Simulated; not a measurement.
**Al7C6N7: short dynamics, then relaxation**

A packing of 20 atoms, thrown in at random and pushed apart as soft spheres with like charges further apart (7 Al, 6 C, 7 N) went through Langevin stages in a fixed cell of 10.97 Å³/atom, at one k point, without spin and with a Fermi–Dirac width of kT (0.05 eV at least). All numbers below come from DFT PBE, scalar-relativistic, plane waves, PAW.

| thermostat (K) | duration (fs) | friction (1/fs) | cutoff (eV) | mean T (K) | mean P (GPa) | mean square displacement (Å²) |
| --- | --- | --- | --- | --- | --- | --- |
| 4000 | 48 | 0.030 | 320 | 4819 | 16.5 | 0.72 |
| 4000 | 500 | 0.030 | 420 | 4135 | 14.7 | 3.55 |
| 2880 | 500 | 0.030 | 420 | 2624 | 11.8 | 1.89 |
| 1600 | 500 | 0.030 | 420 | 1503 | 8.4 | 0.46 |
| 300 | 500 | 0.030 | 420 | 336 | 6.8 | 0.17 |

Means run over the second half of a stage; pressure includes the kinetic part; displacements count from the stage's start, the atoms' common shift taken off.

Cell and atoms were then relaxed on coarser meshes and computed once more: Plane waves to 420 eV, a k mesh through Γ of 5×6×6 on the computed 20-atom cell and Gaussian smearing (0.02 eV); no spin polarisation.

Task: What structure is left?

Result: One draw of many: 11.44 Å³/atom with a gap on the mesh of 0.17 eV, 0.03 eV/atom below the elements' standard states (static lattices, no corrections for gases) (a random packing after short dynamics, relaxed).

Counting as bonded all pairs within 1.2 times the summed covalent radii, but none from a metal cation to another cation:

| atom → neighbour | mean count | mean length (Å) | spread (Å) |
| --- | --- | --- | --- |
| Al → N | 2.57 | 1.96 | 0.06 |
| C → C | 0.33 | 1.46 | 0.00 |
| C → N | 0.83 | 1.31 | 0.12 |
| N → Al | 2.57 | 1.96 | 0.06 |
| N → C | 0.71 | 1.31 | 0.12 |

Angles between all pairs of such bonds at an atom (mean ± spread): 110 ± 16° at Al, 121 ± 14° at C, 114 ± 19° at N.

```
CELL_PARAMETERS angstrom
6.37668 0.03045 -0.15373
0.05186 5.99327 0.26084
-0.18257 0.26218 6.00146
ATOMIC_POSITIONS crystal
C 0.93030 0.20337 0.14218
C 0.04161 0.44798 0.62982
C 0.47795 0.04316 0.92631
C 0.38102 0.27419 0.52782
C 0.98841 0.96529 0.17151
C 0.94379 0.93296 0.62817
Al 0.29578 0.03733 0.19924
Al 0.41223 0.80256 0.70269
Al 0.69112 0.29397 0.91700
Al 0.80231 0.18557 0.43341
Al 0.58698 0.75372 0.13005
Al 0.13117 0.57700 0.31685
Al 0.28141 0.35363 0.86289
N 0.88453 0.77212 0.20143
N 0.10161 0.85182 0.70760
N 0.38921 0.75608 0.37658
N 0.13180 0.33095 0.13233
N 0.50951 0.19966 0.41091
N 0.85310 0.37396 0.65745
N 0.50742 0.55411 0.90989
```

An odd mesh misses points on the zone edge, so a gap read on it can be too wide.

Cost: 6 runs of about 30 core-minutes in all (earlier runs that led there not counted), on Arm Neoverse V2 (shared hosts).